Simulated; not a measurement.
# HfSi (101): surface energy and levels

This session takes HfSi and sets out to compute energy, relaxation and work function or band edges of the (101) face.

Computed with an electronic-structure code (DFT PBE+D3(BJ), scalar-relativistic, plane waves, PAW, unless a step's input says otherwise).

2 further runs of the same task are left out: 2 set aside as unsound or not needed. Runs told in other sessions of the task aren't counted.

## Step 1: Starting point

Symmetry: Pnma, No. 62, orthorhombic system. The conventional cell has a = 6.822 Å, b = 3.754 Å, c = 5.201 Å, α = 90.00°, β = 90.00°, γ = 90.00°. Hf (site symmetry m) has 7 Si at 2.68 to 2.87 Å in its first shell of neighbours. Si (site symmetry m) is surrounded by 2 Si at 2.45 Å and 7 Hf at 2.68 to 2.87 Å.

Structure file:

```
Hf Si
1.0
     6.82228    0.00000    0.00000
     0.00000    3.75359    0.00000
     0.00000    0.00000    5.20090
Hf Si
4 4
Direct
  0.82472 0.25000 0.12595
  0.32472 0.25000 0.37405
  0.17528 0.75000 0.87405
  0.67528 0.75000 0.62595
  0.95683 0.25000 0.63973
  0.45683 0.25000 0.86027
  0.04317 0.75000 0.36027
  0.54317 0.75000 0.13973
```

It is the result of an earlier relaxation at this level (volume 16.65 Å³/atom; gap on the mesh: none (metal)).

## Step 2: Bulk reference on the slab's mesh

input.yaml reads:

```yaml
crystal:
  lattice:
    - [3.7535852782, 0.0, 0.0]
    - [0.0, 8.5786277102, 0.0]
    - [0.0, -3.1531142783, 4.1360928265]
  atoms:
    - { symbol: Hf, position: [0.75, 0.8247200439, 0.9506686552] }
    - { symbol: Hf, position: [0.75, 0.3247200439, 0.6987714326] }
    - { symbol: Hf, position: [0.25, 0.1752799561, 0.0493313448] }
    - { symbol: Hf, position: [0.25, 0.6752799561, 0.3012285674] }
    - { symbol: Si, position: [0.75, -0.0431666447, 0.5965641184] }
    - { symbol: Si, position: [0.75, 0.4568333553, 0.3171025923] }
    - { symbol: Si, position: [0.25, 1.0431666447, 0.4034358816] }
    - { symbol: Si, position: [0.25, 0.5431666447, 0.6828974077] }
basis:
  ecutwfc: 420
kpoints:
  mp_grid: { grid: [9, 4, 8] }
hamiltonian:
  xc: pbe
  dispersion: d3bj
scf:
  occupations: { method: gaussian, width: 0.1 }
output:
  forces: true
  stress: true
  eigenvalues: true
```

Launch:

```bash
dft run input.yaml --threads 4 --pin off --max-ram 9216MiB --backend cpu --events-out ev --progress --plain --runs-dir out
```

Log (excerpt; [...] marks lines left out):

```text
[...]
SCF converged after 7 iterations
Free energy (F): -65439.026577 eV
[...]
E sigma→0 (E₀):  -65439.022483 eV
Entropy (-TS):   -0.008188 eV (-1.024 meV/atom)
Fermi energy:    18.036259 eV
[...]
--- Forces (eV/Å), atoms counted from 1 ---
  atom   1  Hf     0.00000000    -0.00131334     0.00764369
  atom   2  Hf     0.00000000     0.00702275    -0.00329117
  atom   3  Hf     0.00000000     0.00131334    -0.00764369
  atom   4  Hf     0.00000000    -0.00702275     0.00329117
  atom   5  Si    -0.00000000     0.00770651    -0.01299187
  atom   6  Si    -0.00000000    -0.01048640     0.01087264
  atom   7  Si     0.00000000    -0.00770651     0.01299187
  atom   8  Si    -0.00000000     0.01048640    -0.01087264
[...]
--- Stress (GPa, compression-positive) ---
        0.148985       0.000000       0.000000
        0.000000      -0.051112       0.005918
        0.000000       0.005918      -0.054364
  P = ⅓ Tr σ = 0.0145 GPa (0.145 kbar)
--- Band table (eV; the first three rows and the last of 65) ---
[...]
```

Wall time 10 s (4 threads of Arm Neoverse V1, shared host); peak memory 0.81 GiB.

The bulk reference has the slab's in-plane cell, mesh and smearing. Its energy with the smearing taken to zero: -8179.8778 eV/atom.

## Step 3: The (101) slab

Planes are indexed in the bulk's conventional cell (Pnma (No. 62)), a = 6.822 Å, b = 3.754 Å, c = 5.201 Å, α = 90.00°, β = 90.00°, γ = 90.00°.

The slab is a (101) slab, 11.6 Å thick as cut, with 15 Å of vacuum; its outer planes are Si (top) and Si (bottom).

The slab as cut. Layers, bottom to top:

```csv
plane,atoms per cell,height over the lowest (Å)
1,Si,0.00
2,HfSi,0.39
3,Hf,1.46
4,Hf,1.87
5,HfSi,2.95
6,Si,3.34
7,Si,4.14
8,HfSi,4.53
9,Hf,5.60
10,Hf,6.01
11,HfSi,7.08
12,Si,7.47
13,Si,8.27
14,HfSi,8.66
15,Hf,9.74
16,Hf,10.14
17,HfSi,11.22
18,Si,11.61
```

## Step 4: The slab as cut, atoms at the bulk's places

The cell repeats along c, and a dipole correction in the vacuum removes the field between the copies.

input.yaml reads:

```yaml
crystal:
  lattice:
    - [3.7535852782, 0.0, 0.0]
    - [0.0, 8.5786277102, 0.0]
    - [0.0, 0.0, 26.6094821648]
  atoms:
    - { symbol: Si, position: [0.75, 0.7375634554, 0.2818544139] }
    - { symbol: Si, position: [0.25, 0.2921645451, 0.2952737844] }
    - { symbol: Hf, position: [0.75, 0.0678833731, 0.297741192] }
    - { symbol: Hf, position: [0.75, 0.4752973842, 0.3368952909] }
    - { symbol: Hf, position: [0.25, 0.7895933687, 0.3522311039] }
    - { symbol: Hf, position: [0.25, 0.1970073799, 0.3913852028] }
    - { symbol: Si, position: [0.75, 0.9727262079, 0.3938526104] }
    - { symbol: Si, position: [0.25, 0.5273272976, 0.4072719809] }
    - { symbol: Si, position: [0.75, 0.3700088319, 0.4372912165] }
    - { symbol: Si, position: [0.25, 0.9246099216, 0.450710587] }
    - { symbol: Hf, position: [0.75, 0.7003287495, 0.4531779946] }
    - { symbol: Hf, position: [0.75, 0.1077427607, 0.4923320935] }
    - { symbol: Hf, position: [0.25, 0.4220387452, 0.5076679065] }
    - { symbol: Hf, position: [0.25, 0.8294527564, 0.5468220054] }
    - { symbol: Si, position: [0.75, 0.6051715844, 0.549289413] }
    - { symbol: Si, position: [0.25, 0.1597726741, 0.5627087835] }
    - { symbol: Si, position: [0.75, 0.0024542084, 0.5927280191] }
    - { symbol: Si, position: [0.25, 0.557055298, 0.6061473896] }
    - { symbol: Hf, position: [0.75, 0.332774126, 0.6086147972] }
    - { symbol: Hf, position: [0.75, 0.7401881372, 0.6477688961] }
    - { symbol: Hf, position: [0.25, 0.0544841217, 0.6631047091] }
    - { symbol: Hf, position: [0.25, 0.4618981329, 0.702258808] }
    - { symbol: Si, position: [0.75, 0.2376169609, 0.7047262156] }
    - { symbol: Si, position: [0.25, 0.7922180505, 0.7181455861] }
basis:
  ecutwfc: 420
kpoints:
  mp_grid: { grid: [9, 4, 1] }
hamiltonian:
  xc: pbe
  dispersion: d3bj
scf:
  occupations: { method: gaussian, width: 0.1 }
output:
  forces: true
  eigenvalues: true
  write_density: true
  write_potential: true
  elf: true
  volumetric_format: npy
efield:
  axis: 3
  dipole_correction: true
  ramp_width: 0.04
```

Launch:

```bash
dft run input.yaml --threads 4 --pin off --max-ram 9216MiB --backend cpu --events-out ev --progress --plain --runs-dir out
```

Log (excerpt; [...] marks lines left out):

```text
Warning: RAYON_NUM_THREADS=4 ignored (pool sized by the plan → 4); use --threads N
[...]
Pseudopotentials: kind: paw
Pseudopotential: Si, paw, valence charge 4, recommended cutoff 420 eV (normal), Si.paw
Pseudopotential: Hf, paw, valence charge 26, recommended cutoff 420 eV (normal), Hf.paw
Functional definition: PBE
[...]
Crystal: 24 atoms, lattice volume = 856.842 Å³
Basis set: ecut = 420 eV, 16785 PW (Γ), exchange–correlation on 54×120×360 points (8 copies of the dense FFT grid, shifted against one another)
Bands: 216, of which v1, the nominal top of the filled ones, is band 180 counted from 1 (179 counted from 0)
Symmetry: 2 space group operations
k-points: 15 of 36 (time reversal used)
[...]
SCF iter   1: F=—  HF=-196305.513745 eV  |F-HF|=—  |Δ(HF+E_count)|=         —  Δρ=2.81e-3  dr2=6.44e-1  ethr=1.77e-3  p=0.000 e·Å  D=1.76e-12 V/Å  ΔV_dip=-0.00 eV  dr2_dipole=2.25e-7  V_vac-E_F(+/−)=4.74/4.74 eV  ⟨swp⟩=7.0  Hψ=12360  notcnv=0  defer=45
[...]
WARN: The output density's exchange-correlation potential varies sharply where the density is thin. Do not read a vacuum level from v_tot or v_xc, or from such a field of the output density. On a cell that repeats whose density bears no net charge and no dipole along the vacuum's axis use [...]
SCF converged after 8 iterations
Free energy (F): -196305.463062 eV
[...]
E sigma→0 (E₀):  -196305.434521 eV
Entropy (-TS):   -0.057081 eV (-2.378 meV/atom)
Fermi energy:    5.974635 eV
Dipole field:    D = -0.000002 V/Å  (p = -0.000012 e·Å, saw-weighted, corrected)
Work function:   Φ+ = 4.5420 eV   Φ− = 4.5419 eV
Levels:          The Fermi level and band energies are counted from a zero that moves with the ramp; work functions are not
[...]
--- Forces (eV/Å), atoms counted from 1 ---
  atom   1  Si     0.00000000     0.82327306    -0.10653062
  atom   2  Si     0.00000000    -0.45414299    -0.51711511
  atom   3  Hf     0.00000000    -0.22206453     0.33395260
  atom   4  Hf     0.00000000    -0.16336800    -0.44285195
  atom   5  Hf     0.00000000     0.22568740    -0.08824195
  atom   6  Hf     0.00000000    -0.32517186     0.36788433
  atom   7  Si     0.00000000    -0.01204846     0.01445625
  atom   8  Si     0.00000000    -0.07134529    -0.00633104
[...]
--- Band table (eV; the first three rows and the last of 15) ---
[...]
```

It took 3 min on 4 threads of Arm Neoverse V1, shared host; peak memory 4.4 GiB.

This gives work function 4.54 eV.

Density in a lattice plane of the grid's cell (edges 8.58 and 26.61 Å, at 0.250 of the third edge), which holds Si and Hf.

Ten even steps from ' ' (0.00 e/Å³) to '@' (20.75 e/Å³):
```
                
                
                
                
                
      ..@@      
--::            
                
            ::%%
      **::      
                
  ::++          
            @@..
                
                
                
                
                
                
                
```
Columns run along the first of these edges and rows up along the second, over one cell in 8 and 20 even steps from the bottom left corner. Atoms in the plane (fractional): Si at (0.29, 0.30), Hf at (0.79, 0.35), Hf at (0.20, 0.39), Si at (0.53, 0.41), Si at (0.92, 0.45), Hf at (0.42, 0.51), Hf at (0.83, 0.55), Si at (0.16, 0.56), Si at (0.56, 0.61), Hf at (0.05, 0.66), Hf at (0.46, 0.70), Si at (0.79, 0.72).

ELF in the same plane.

Ten even steps from '0' (0.00) to '9' (0.90):
```
00000000
00000000
00000000
00000254
31200799
21479348
87335633
37744542
33712379
53297312
64326653
47942713
41245297
37274312
17981011
01200000
00000000
00000000
00000000
00000000
```
Columns run along the first of these edges and rows up along the second, over one cell in 8 and 20 even steps from the bottom left corner. Atoms in the plane (fractional): Si at (0.29, 0.30), Hf at (0.79, 0.35), Hf at (0.20, 0.39), Si at (0.53, 0.41), Si at (0.92, 0.45), Hf at (0.42, 0.51), Hf at (0.83, 0.55), Si at (0.16, 0.56), Si at (0.56, 0.61), Hf at (0.05, 0.66), Hf at (0.46, 0.70), Si at (0.79, 0.72).

Both are smooth fields of the valence electrons: close to the nuclei they are not physical.

The highest ELF values outside the cores: 0.91 beside Si, off the lines to its neighbours, 1.2 Å from Si; 0.71 on the Si–Si line, 1.2 Å from Si.

(Continued in part 2 of 2.)
